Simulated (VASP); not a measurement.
# Tc: convergence, density of states at the Fermi level

Tc, P6_3/mmc (no. 194), 2 atoms in the cell. R2SCAN, density of states on a second, denser mesh; PAW potentials Tc_pv (PBE set). VASP 6.6.1.

Wanted: states at the Fermi level within 5 %; Fermi level on the dense mesh within 0.02 eV.

States at the Fermi level: still moves by 1.1 % in the last step of the KSPACING_OPT series, so the true value can lie outside the tolerance.

POSCAR:
```
Tc
1.0
    2.7400000000      0.0000000000      0.0000000000
   -1.3700000000      2.3729096064      0.0000000000
    0.0000000000      0.0000000000      4.3980000000
Tc
2
Direct
    0.6666666667      0.3333333333      0.7500000000
    0.3333333333      0.6666666667      0.2500000000
```

The series start from KSPACING_OPT: 0.14; k mesh: 10 × 10 × 6; Cutoff ENCUT (eV): 400; NEDOS: 3001; KPOINTS_OPT_MODE: 1. Each series keeps the choices made before it, and each single choice may use up half of a tolerance.

## KSPACING_OPT

| KSPACING_OPT | States at the Fermi level (states/eV/atom) | Fermi level on the dense mesh (eV) | Time (s) |
|---|---|---|---|
| 0.4 | 0.7557 | 12.548 | 47 |
| 0.28 | 0.8995 | 12.550 | 52 |
| 0.2 | 0.9048 | 12.554 | 66 |
| 0.14 | 0.85 | 12.575 | 87 |
| 0.1 | 0.8693 | 12.572 | 176 |
| 0.075 | 0.884 | 12.568 | 332 |
| 0.06 (reference) | 0.894 | 12.568 | 530 |

Chosen: 0.075, the loosest value from which every tighter one stays within half of the tolerance.

## k mesh

| k mesh | States at the Fermi level (states/eV/atom) | Fermi level on the dense mesh (eV) | Time (s) |
|---|---|---|---|
| 5 × 5 × 3 | 0.8821 | 12.570 | 286 |
| 6 × 6 × 4 | 0.8827 | 12.558 | 297 |
| 8 × 8 × 5 | 0.8838 | 12.568 | 291 |
| 10 × 10 × 6 | 0.884 | 12.568 | 332 |
| 13 × 13 × 7 | 0.886 | 12.570 | 315 |
| 16 × 16 × 9 (reference) | 0.8844 | 12.570 | 376 |

Chosen: 8 × 8 × 5.

## Cutoff ENCUT (eV)

| Cutoff ENCUT (eV) | States at the Fermi level (states/eV/atom) | Fermi level on the dense mesh (eV) | Time (s) |
|---|---|---|---|
| 250 | 0.8853 | 12.563 | 141 |
| 300 | 0.8837 | 12.574 | 190 |
| 350 | 0.8838 | 12.571 | 266 |
| 400 | 0.8838 | 12.568 | 291 |
| 500 | 0.8839 | 12.566 | 319 |
| 600 | 0.8839 | 12.565 | 560 |
| 750 (reference) | 0.8839 | 12.565 | 631 |

Chosen: 250.

## All choices together

| Input | States at the Fermi level (states/eV/atom) | Fermi level on the dense mesh (eV) | Time (s) |
|---|---|---|---|
| program defaults, k points 0.5 per Å apart (naive) | 1.499 | 12.565 | 3.1 |
| chosen settings | 0.8853 | 12.563 | 141 |
| reference settings throughout | 0.8939 | 12.567 | 1307 |

The chosen settings stay within the tolerance of the reference run, but the reference itself isn't shown to be converged in: NEDOS.

## The input

INCAR:
```
SYSTEM = Tc
PREC = Accurate
ENCUT = 250
EDIFF = 1E-6
ISMEAR = -5
SIGMA = 0.05
LASPH = .True.
LREAL = .False.
ALGO = Normal
NELM = 120
LWAVE = .False.
LCHARG = .False.
NBANDS = 22
KPAR = 2
METAGGA = R2SCAN
LMIXTAU = .True.
LMAXMIX = 4
NEDOS = 3001
KSPACING_OPT = 0.075
KPOINTS_OPT_MODE = 1
```

KPOINTS:
```
Automatic mesh
0
Gamma
  8 8 5
  0 0 0
```

Commands:
```
cat potpaw_PBE.64/Tc_pv/POTCAR > POTCAR
mpirun -np 2 vasp_std > vasp.out
```

The chosen input took VASP 6.6.1 141 s on 2 cores (AMD EPYC 9R45 (Zen 5)), a shared host.

## An input that fails: no diagonalisation on the second mesh

It runs to its end, but against the unchanged starting input it is off by 8.8 % in the states at the Fermi level, 22.969 eV in the Fermi level on the dense mesh.

Changes against the starting input:
```
- KPOINTS_OPT_MODE = 1
+ KPOINTS_OPT_MODE = 0
```
